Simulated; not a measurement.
Calculated field gradients at the nuclei for FeBiO3 at a changed volume

The cell is a diffraction structure from the COD, relaxed with PBE at fixed cell and then changed (volume scaled by 1.04, ions relaxed).

```cif
data_FeBiO3
_symmetry_space_group_name_H-M 'R3c:H'
_symmetry_Int_Tables_number 161
_cell_length_a 5.6503
_cell_length_b 5.6503
_cell_length_c 14.0347
_cell_angle_alpha 90.000
_cell_angle_beta 90.000
_cell_angle_gamma 120.000
loop_
_atom_site_label
_atom_site_type_symbol
_atom_site_symmetry_multiplicity
_atom_site_Wyckoff_symbol
_atom_site_fract_x
_atom_site_fract_y
_atom_site_fract_z
Fe Fe 6 a 0.6667 0.3333 0.3048
Bi Bi 6 a 0.0000 0.0000 0.1940
O O 18 b 0.0159 0.4356 0.2436
```

One atom of each set is listed; the run and its k-mesh use a cell of 10 atoms with edges of 5.65, 5.65, 5.70 Å.

Method: Kohn–Sham DFT, PBE, plane waves and PAW, scalar-relativistic, collinear spin, 420 eV cutoff, Γ-centred 7×8×7 k-points, Fermi–Dirac smearing 0.02 eV. Start moments as typed (μB): 5 on each Fe, none on the rest. The program fits them to the shells of the files, so those used differ somewhat.

V_zz is the principal component of the electric field gradient with the largest magnitude, η = (V_xx − V_yy)/V_zz and C_Q = eQV_zz/h.

²⁰⁹Bi: I = 9/2, Q = -516.0 mb; O-17: I = 5/2, Q = -25.58 mb. Nuclear quadrupole moments: year-2017 set (Pyykkö).

```csv
site,atoms,first shell,V_zz (10²¹ V/m²),η,C_Q (MHz)
Fe,2,6 O at 1.96–2.19 Å,3.16,0.00,–
Bi,2,6 O at 2.30–2.52 Å,-22.5,0.00,281
O,6,"2 Fe at 1.96–2.18 Å, 2 Bi at 2.30–2.52 Å; also 1 Bi at 3.31 Å",-3.35,0.38,2.07
```

Fe has no stable isotope with a ground-state quadrupole moment in the table, so no C_Q is given.

The moments were started parallel, and the run ended with some of them reversed. Spin–orbit coupling is left out, which by the program's warning shifts gradients at and beside heavy atoms such as Bi by some per cent, and by up to a factor of two. With these PAW files V_zz is typically within 2 to 3 % of all-electron values, but misses above 10 % occur on Fe. The magnetic order is the one that the run reached from its start moments, not necessarily the measured one.

Timing: the run behind this (10 atoms in its input) took 7.1 min of wall time on 4 threads of Intel Xeon Platinum 8488C (Sapphire Rapids), with a peak memory of 3.3 GiB. Command: `dft run input.yaml --threads 4 --pin off --max-ram 8192MiB --backend cpu --events-out ev --progress --plain --runs-dir out`. The host was shared with other jobs. The program was a development build.
